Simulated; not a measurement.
# CoO (F-43m): relaxation of cell and atoms with LDA

Aim: the relaxation of cell and atoms of CoO with LDA.

All numbers are computed with an electronic-structure code; they aren't measurements. Logs are shortened: lines on timing, memory, paths and dates and some standing lists are left out, and cuts for length are marked.

## (1) Starting point

The structure is cubic, space group F-43m (No. 216). The conventional cell has a = 4.687 Å, b = 4.687 Å, c = 4.687 Å, α = 90.00°, β = 90.00°, γ = 90.00°. Co (site symmetry -43m) is surrounded by 4 O at 2.03 Å. O (site symmetry -43m) has 4 Co at 2.03 Å as nearest neighbours.

Measurements of this composition are mostly on another form, of space group No. 225.

## (2) Relaxation of cell and atoms, LDA, collinear spin, ferromagnetic start

Contents of input.yaml:

```yaml
crystal:
  lattice:
    - [0.0, 2.34364184, 2.34364184]
    - [2.34364184, 0.0, 2.34364184]
    - [2.34364184, 2.34364184, 0.0]
  atoms:
    - { symbol: Co, position: [0.0, 0.0, 0.0], spin: 2.0 }
    - { symbol: O, position: [0.25, 0.25, 0.25] }
hamiltonian:
  xc: lda
  pseudopotentials: { kind: paw }
magnetization:
  spin_polarized: true
kpoints:
  mp_grid: { grid: [10, 10, 10] }
scf:
  occupations: { method: fermi_dirac, width: 0.05 }
output:
  forces: true
  stress: true
  eigenvalues: true
  write_density: true
  write_potential: true
  elf: true
  volumetric_format: npy
relax:
  f_tol: 0.01
  max_steps: 40
  cell: { stress_tol: 0.05 }
```

Potentials or basis: built-in PAW.

On the command line:

```bash
$ dft run input.yaml --threads 2 --pin off --max-ram 5632MiB --backend cpu --events-out ev --progress --plain --runs-dir out
```

Standard output:

```text
Warning: RAYON_NUM_THREADS=2 ignored (pool sized by the plan → 2); use --threads N
Engine: dft, x86_64-unknown-linux-gnu
Pseudopotentials: kind: paw
Pseudopotential: Co, paw, valence charge 17, recommended cutoff 420 eV (normal), Co.paw
Pseudopotential: O, paw, valence charge 6, recommended cutoff 420 eV (normal), O.paw
Functional definition: SPW92
  exchange = slater_x
  correlation = pw_c
Crystal: 2 atoms, lattice volume = 25.746 Å³
Basis set: ecut = 420 eV, 531 PW (Γ)
Bands: 17, of which v1, the nominal top of the filled ones, is band 12 counted from 1 (11 counted from 0)
Symmetry: 24 space group operations
Space group: F-43m (ITA 216), of the structure as read, at distance tolerance 3.0e-5 Å
Magnetic group: BNS 216.74 (UNI 1576), of the structure as read, at distance tolerance 3.0e-5 Å
k-points: 47 of 1000 (time reversal used)
Non-local potential: Co, projectors of the file, l = 0: 3, l = 1: 2, l = 2: 3, l = 3: 1
Non-local potential: O, projectors of the file, l = 0: 2, l = 1: 2, l = 2: 1
PAW form: soft (Blöchl's): semilocal exchange-correlation on the pseudo side does not see the compensation charge
PAW frozen core: Co, regenerated for the run's functional, and the local potential with it (the file was generated under x = pbe(κ = 0.804, μ = 0.2195149727645171), c = pbe(β = 0.06672455060314922))
PAW frozen core: O, regenerated for the run's functional, and the local potential with it (the file was generated under x = pbe(κ = 0.804, μ = 0.2195149727645171), c = pbe(β = 0.06672455060314922))
PAW one-centre angular grid: Co, 590 points (default); XC on 64 Gauss nodes
PAW one-centre angular grid: O, 110 points (default); XC on 64 Gauss nodes
Initial density: superposition of atomic densities (chi_scale 0.1, normalization cell, long waves kept (reshape's long-wave potential 0.00 eV rms))
Starting moments: Σ|m| = 2 μB on 1 of 2 sites
Initial wavefunctions: pseudopotential atomic-orbital guess
Functional: x = slater, c = lda
SCF iter   1: F=—  HF=-5615.626356 eV  |F-HF|=—  |Δ(HF+E_count)|=         —  Δρ=1.03e-1 (↑1.03e-1 ↓9.00e-2)  dr2=6.99e0  dr2_m=1.99e-1  M=2.230 μB ∫|m|=2.230 μB  β_m=0.30  ethr=3.10e-3  ⟨swp⟩=5.6  Hψ=7233  notcnv=0
Mixer restart at iter 1: flushing history
preconditioner: auto → none  [metal: Δε(μ)=0.018 eV  Ē_g=11.781 eV  σ=0.050 eV  W_gap=0.09  n_scr=8 (ndim 8)  ℏωp=28.3 eV  f_vac=0.000  D(μ)=3.14/eV (n_scr^D=58)  sad-step TF]
SCF iter   2: F=—  HF=-5615.952018 eV  |F-HF|=—  |Δ(HF+E_count)|=   3.26e-1  Δρ=4.63e-2 (↑4.63e-2 ↓4.01e-2)  dr2=8.34e-1  dr2_m=2.35e-1  M=2.397 μB ∫|m|=2.397 μB  β_m=0.37  ethr=3.10e-3  ⟨swp⟩=3.0  Hψ=4325  notcnv=0  defer=22
SCF iter   3: F=—  HF=-5616.114651 eV  |F-HF|=—  |Δ(HF+E_count)|=   1.63e-1  Δρ=3.23e-2 (↑2.47e-2 ↓3.23e-2)  dr2=1.16e-1  dr2_m=1.46e-1  M=2.511 μB ∫|m|=2.512 μB  β_m=0.65  ethr=3.10e-3  ⟨swp⟩=2.0  Hψ=2804  notcnv=0  defer=22
SCF iter   4: F=—  HF=-5616.242267 eV  |F-HF|=—  |Δ(HF+E_count)|=         —  Δρ=3.63e-2 (↑3.35e-2 ↓3.63e-2)  dr2=7.73e-2  dr2_m=2.67e-1  M=2.974 μB ∫|m|=2.979 μB  β_m=0.65  ethr=5.03e-4  ⟨swp⟩=3.0  Hψ=3247  notcnv=0  defer=22
Mixer restart at iter 4: flushing history
SCF iter   5: F=—  HF=-5616.241379 eV  |F-HF|=—  |Δ(HF+E_count)|=   8.88e-4  Δρ=1.52e-2 (↑1.52e-2 ↓1.15e-2)  dr2=4.50e-2  dr2_m=2.74e-2  M=2.952 μB ∫|m|=2.958 μB  β_m=0.71  ethr=3.36e-4  ⟨swp⟩=2.8  Hψ=3596  notcnv=0  defer=32
SCF iter   6: F=—  HF=-5616.243838 eV  |F-HF|=—  |Δ(HF+E_count)|=   2.46e-3  Δρ=1.92e-2 (↑8.12e-3 ↓1.92e-2)  dr2=1.10e-1  dr2_m=1.41e-2  M=2.990 μB ∫|m|=2.998 μB  β_m=0.60  ethr=1.96e-4  ⟨swp⟩=3.1  Hψ=3639  notcnv=0  defer=33
SCF iter   7: F=—  HF=-5616.231916 eV  |F-HF|=—  |Δ(HF+E_count)|=   1.19e-2  Δρ=4.78e-3 (↑4.78e-3 ↓2.19e-3)  dr2=6.50e-3  dr2_m=4.59e-4  M=2.980 μB ∫|m|=2.988 μB  β_m=0.47  ethr=1.96e-4  ⟨swp⟩=3.4  Hψ=3832  notcnv=0  defer=33
SCF iter   8: F=—  HF=-5616.229632 eV  |F-HF|=—  |Δ(HF+E_count)|=   2.28e-3  Δρ=5.59e-4 (↑5.59e-4 ↓2.21e-4)  dr2=1.98e-5  dr2_m=3.42e-5  M=2.981 μB ∫|m|=2.989 μB  β_m=0.74  ethr=2.83e-5  ⟨swp⟩=2.4  Hψ=2862  notcnv=0  defer=33
SCF iter   9: F=—  HF=-5616.229634 eV  |F-HF|=—  |Δ(HF+E_count)|=   2.56e-6  Δρ=2.12e-4 (↑1.26e-4 ↓2.12e-4)  dr2=4.60e-6  dr2_m=5.85e-6  M=2.982 μB ∫|m|=2.990 μB  β_m=0.82  ethr=8.60e-8  ⟨swp⟩=2.2  Hψ=2664  notcnv=0  defer=33
[... 91 lines left out ...]
relax step   7: F+E_penalty+E_count = -5616.81647530 eV  Δ(F+E_penalty+E_count) = -7.718e-4 eV  max|allowed force component| = 7.748e-17 eV/Å  Δτ_max = 0.0000 Å  P = +0.048 GPa  Ω = 19.660 Å³  energy of the carried Pulay correction = +5.394e-4 eV  (7 SCF iters, dr2 threshold 2.00e-7 eV, accepted)
iter 1 solved again at ethr=2.38e-8 eV; its pass at ethr=3.10e-3 eV (dr2=5.47e-6 eV) is discarded
SCF iter   1: F=—  HF=-5616.815978 eV  |F-HF|=—  |Δ(HF+E_count)|=         —  Δρ=5.51e-5 (↑3.41e-5 ↓5.51e-5)  dr2=6.93e-7  dr2_m=5.69e-8  M=1.617 μB ∫|m|=1.628 μB  β_m=0.65  ethr=2.38e-8  ⟨swp⟩=3.0  Hψ=11828  notcnv=0
preconditioner: auto → none  [metal: Δε(μ)=0.011 eV  Ē_g=14.306 eV  σ=0.050 eV  W_gap=0.05  n_scr=0 (ndim 8)  ℏωp=32.4 eV  f_vac=0.015  D(μ)=1.63/eV (n_scr^D=14)]
SCF iter   2: F=—  HF=-5616.815979 eV  |F-HF|=—  |Δ(HF+E_count)|=   1.35e-6  Δρ=3.70e-5 (↑3.70e-5 ↓2.97e-5)  dr2=6.07e-7  dr2_m=4.14e-9  M=1.617 μB ∫|m|=1.628 μB  β_m=0.36  ethr=3.01e-9  ⟨swp⟩=2.0  Hψ=2298  notcnv=0
SCF iter   3: F=—  HF=-5616.815979 eV  |F-HF|=—  |Δ(HF+E_count)|=   8.81e-8  Δρ=1.03e-5 (↑8.98e-6 ↓1.03e-5)  dr2=1.95e-8  dr2_m=1.67e-9  M=1.617 μB ∫|m|=1.628 μB  β_m=0.51  ethr=2.64e-9  ⟨swp⟩=2.1  Hψ=2199  notcnv=0
SCF iter   4: F=—  HF=-5616.815980 eV  |F-HF|=—  |Δ(HF+E_count)|=   9.77e-8  Δρ=5.90e-6 (↑4.18e-6 ↓5.90e-6)  dr2=1.39e-8  dr2_m=2.08e-10  M=1.617 μB ∫|m|=1.629 μB  β_m=0.48  ethr=8.47e-11  ⟨swp⟩=2.0  Hψ=2169  notcnv=0
SCF iter   5: F=—  HF=-5616.815980 eV  |F-HF|=—  |Δ(HF+E_count)|=   2.23e-8  Δρ=3.78e-6 (↑2.33e-6 ↓3.78e-6)  dr2=2.51e-9  dr2_m=1.11e-9  M=1.617 μB ∫|m|=1.629 μB  β_m=0.74  ethr=6.04e-11  ⟨swp⟩=2.8  Hψ=2681  notcnv=0
SCF iter   6: F=—  HF=-5616.815980 eV  |F-HF|=—  |Δ(HF+E_count)|=   1.97e-8  Δρ=1.19e-6 (↑1.19e-6 ↓2.69e-7)  dr2=2.70e-10  dr2_m=5.85e-11  M=1.617 μB ∫|m|=1.629 μB  β_m=0.87  ethr=1.09e-11  ⟨swp⟩=2.0  Hψ=2713  notcnv=0
SCF iter   7: F=—  HF=-5616.815980 eV  |F-HF|=—  |Δ(HF+E_count)|=  1.26e-10  Δρ=3.04e-7 (↑2.88e-7 ↓3.04e-7)  dr2=4.59e-11  dr2_m=1.12e-13  M=1.617 μB ∫|m|=1.629 μB  β_m=0.92  ethr=1.17e-12  ⟨swp⟩=2.4  Hψ=2153  notcnv=0
SCF iter   8: F=—  HF=-5616.815980 eV  |F-HF|=—  |Δ(HF+E_count)|=  1.64e-11  Δρ=1.37e-8 (↑9.07e-9 ↓1.37e-8)  dr2=6.47e-15  dr2_m=2.14e-14  M=1.617 μB ∫|m|=1.629 μB  β_m=0.94  ethr=1.00e-12  ⟨swp⟩=2.2  Hψ=1990  notcnv=0
SCF iter   9: F=-5616.815980 eV  HF=-5616.815980 eV  |F-HF|=0.00e0  |Δ(HF+E_count)|=    0.00e0  Δρ=1.36e-8 (↑5.60e-9 ↓1.36e-8)  dr2=6.08e-14  dr2_m=3.16e-15  M=1.617 μB ∫|m|=1.629 μB  ethr=1.00e-12  ⟨swp⟩=3.1  Hψ=5076  notcnv=0
SCF 8 converged in 9 iterations: F = -5616.815980 eV  dr2 = 6.08e-14
relax step   8: F+E_penalty+E_count = -5616.81597963 eV  Δ(F+E_penalty+E_count) = +4.957e-4 eV  max|allowed force component| = 3.816e-17 eV/Å  Δτ_max = 0.0000 Å  P = +0.014 GPa  Ω = 19.660 Å³  stress off target by 1.43e-2 GPa  SCF on the basis re-selected at this cell (its energy is not comparable with the rows above)  (9 SCF iters)
basis re-selected at this cell: Δ(F+E_penalty+E_count) = +4.957e-4 eV, ΔP = -0.033 GPa vs the last step (what re-selecting the basis moved, of the pressure what is left beyond the Pulay correction that the steps carried, after the strain that the cell walked since its last selection, with what the two solves' SCF thresholds leave and, on support functions, any second-order correction that the steps lacked; it is no measure of the basis error at this ecutwfc). This SCF's stress stands 1.43e-2 GPa from its target on what of the cell is left free (relax.cell.stress_tol is 5.00e-2 GPa) and its largest allowed force component is 3.82e-17 eV/Å (relax.f_tol is 1.00e-2 eV/Å): within both
SCF converged after 9 iterations
Magnetization: 1.6170 μB (12.3085 up, 10.6915 down)
Absolute magnetization: 1.6286 μB (∫|ρ↑−ρ↓|, with the PAW one-centre terms)
Spin contamination: 0.0092 ħ² per cell (⟨S²⟩ above its minimum at these occupations)
Per-site moments (μB) at R_I (Å): [(1.3194777063885597, 0.76525705723118), (0.15844444630183188, 0.76525705723118)]
Free energy (F): -5616.815980 eV
Harris-Foulkes:  -5616.815980 eV  (|F-HF|=0.00e0)
Internal energy: -5616.802272 eV  (E = F + TS)
E sigma→0 (E₀):  -5616.809126 eV
Entropy (-TS):   -0.013708 eV (-6.854 meV/atom)
Fermi energy:    13.376397 eV
--- Per-component energies (eV) ---
  E_band       = -321.915404
  E_kinetic    = 624.009861
  E_local      = -3660.563741  (includes V_loc(G=0)·N_el)
  E_nonlocal   = 517.363297
  E_hartree    = 1510.207665
  E_xc         = -227.783308
  E_vxc        = -294.807228  (∫ρ·V_xc dr)
  E_paw        = -1601.549088  (= ΣΔE_a)
  E_vpaw       = -528.335215  (= ΣTr[D̂ρ^β])
  E_aug_tail   = 0.002308  (compensation charges beyond the density's cutoff)
  E_ewald      = -2779.004436
  E_core_change = 0.515172  (= ΣΔE_core)
  E_smearing   = -0.013708  (= −TS)
  E_closure    = 0.000000  (closes the sum)
  Σ components = -5616.815980   (vs F -5616.815980, Δ=0.00e0)
--- Forces (eV/Å), atoms counted from 1 ---
  atom   1  Co     0.00000000     0.00000000     0.00000000
  atom   2  O      0.00000000     0.00000000    -0.00000000
  max |Σ_I F_I| component: 1.64e-16 eV/Å
--- Stress (GPa, compression-positive) ---
        0.014293       0.000000       0.000000
        0.000000       0.014293       0.000000
        0.000000       0.000000       0.014293
  P = ⅓ Tr σ = 0.0143 GPa (0.143 kbar)
--- Band table (eV; the first three rows and the last of 94) ---
  k-point 0 ↑: bands = ["-81.9505", "-45.6371", "-45.6371", "-45.6371", "-7.8041", "6.2227", "6.2227", "6.2227", "11.3154", "11.3154", "13.7766", "14.4013", "14.4013", "14.4013", "28.4983", "28.4983", "28.4983"]
  k-point 1 ↑: bands = ["-81.9500", "-45.6416", "-45.6378", "-45.6378", "-7.7236", "6.0419", "6.2663", "6.2663", "11.2854", "11.2854", "13.8097", "14.3394", "14.3394", "14.5756", "27.3842", "28.6185", "28.6185"]
  k-point 2 ↑: bands = ["-81.9489", "-45.6533", "-45.6396", "-45.6396", "-7.5093", "5.6578", "6.3759", "6.3759", "11.2407", "11.2407", "13.2286", "14.1488", "14.1488", "15.6623", "25.3050", "28.7363", "28.7363"]
  k-point 46 ↓: bands = ["-80.2989", "-44.0831", "-44.0699", "-44.0609", "-6.3407", "5.8638", "6.8668", "7.5358", "11.3458", "12.3034", "12.9742", "13.6130", "14.3004", "21.2767", "24.3182", "25.3423", "26.4344"]
--- Relaxed structure (6 steps of the walk, 6 accepted, 2 SCFs on fresh bases) ---
  F+E_penalty+E_count = -5616.81597963 eV   max|allowed force component| = 3.816e-17 eV/Å   (the final SCF, on the basis selected at the relaxed cell)
  cell:  # Å, volume = 19.6602 Å³
    - [-1.74198031374618e-33, 2.142164208444522, 2.142164208444522]
    - [2.142164208444522, 3.292884176258775e-33, 2.142164208444522]
    - [2.142164208444522, 2.142164208444522, 4.044451551110871e-34]
  atoms:
    - { symbol: Co, position: [-2.0544200819388394e-35, -1.301132718561264e-34, -1.5408150614541283e-34] }
    - { symbol: O, position: [0.25, 0.25, 0.25] }
```

Wall time 40 s (2 threads of Intel Xeon at 2.70GHz, shared host); peak memory 0.36 GiB.

Results:

```yaml
Free_energy: -5616.8160 eV
Relaxed_volume: 9.83 Å³/atom
Relaxed_cell: a = 3.029 Å, b = 3.029 Å, c = 3.029 Å, α = 60.00°, β = 60.00°, γ = 60.00°
Space_group_after_relaxing_to_0.05_Å: F-43m (No. 216)
Energy_gained_by_relaxing: 293.2 meV/atom
Ionic_steps: 8
Pressure_after_relaxing: 0.0 GPa
Band_gap_on_the_k_mesh: none (metal or under the smearing width)
Net_moment: 1.62 μB per cell
Absolute_moment: 1.63 μB per cell
Site_moments: Co +1.32; O +0.16 μB
```

Step by step:
| step | energy change (eV) | largest force (eV/Å) | volume (Å³) |
| --- | --- | --- | --- |
| 1 | 0.0000 | 0.0000 | 25.75 |
| 2 | -0.3614 | 0.0000 | 23.03 |
| 3 | -0.5968 | 0.0000 | 19.73 |
| 4 | -0.5967 | 0.0000 | 19.76 |
| 5 | -0.5968 | 0.0000 | 19.75 |
| 6 | -0.5861 | 0.0000 | 19.75 |
| 7 | -0.5868 | 0.0000 | 19.66 |
| 8 | -0.5863 | 0.0000 | 19.66 |

Final structure:
```
Co O
1.0
     0.00000    2.14216    2.14216
     2.14216    0.00000    2.14216
     2.14216    2.14216    0.00000
Co O
1 1
Direct
  0.00000 0.00000 0.00000
  0.25000 0.25000 0.25000
```

Caveat: the volume moved by over 15 %; the plane-wave basis is chosen anew once the cell has moved, so the energies of steps on either side of that aren't comparable; the pressure holds a Pulay correction of +1.0 GPa for the finite cutoff; a cell with one magnetic atom can't hold antiferromagnetic order, which such compounds often take; semilocal functionals often make such compounds metallic where correlation or magnetic order opens a gap, which also shifts bond lengths; the PAW data sets come from PBE, with cores solved anew for the run's functional, which leaves a small shift of forces and pressure.
